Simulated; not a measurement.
**LaSb from its elements: all-electron against pseudopotential results**

```xyz
2
Lattice="4.1824 0.0000 0.0000 0.0000 4.1824 0.0000 0.0000 0.0000 3.4795" Properties=species:S:1:pos:R:3 pbc="T T T"
La    0.0000    0.0000    0.0000
Sb    2.0912    2.0912    1.7397
```

The cell comes from a relaxation on PAW files under the same functional, begun from a database entry that needn't be the ground state.

Computed with an electronic-structure code; functional PBE, scalar-relativistic. Settings: a Γ-centred 10×10×12 k mesh, Fermi–Dirac smearing of 0.05 eV, no spin polarisation. Methods: LAPW: all electrons, basis error target 0.5 meV/atom; PAW: frozen-core files, cutoff 420 eV.

The elements are taken as La dhcp, Sb A7, each relaxed on PAW files under the same functional and computed by the same method as the compound; zero-point and thermal terms are left out.

Spin–orbit coupling is left out, which matters for the heavy atoms.

Problem. What is the formation energy by LAPW, and how far do the other methods lie from it?

Solution. -1.048 eV/atom; PAW -0.3 meV/atom. The compound is bound against these elements; other compounds of the system weren't compared.

Problem. Give the LAPW value for one formula unit in kJ/mol.

Solution. -1.048 eV/atom × 2 atoms × 96.485 kJ/(mol·eV) = -202.2 kJ/mol, at zero temperature and without zero-point motion.

Run times: of two timed runs behind this (inputs of 2 atoms), the shorter needed 15 s of wall time and the longer 66 s, on one thread of Intel Xeon Platinum 8175M (Skylake/Cascade Lake). Launch command: `dft run input.yaml --threads 1 --pin off --max-ram 2048MiB --backend cpu --events-out ev --progress --plain --runs-dir out`. The hosts were shared, and the program was a development build.
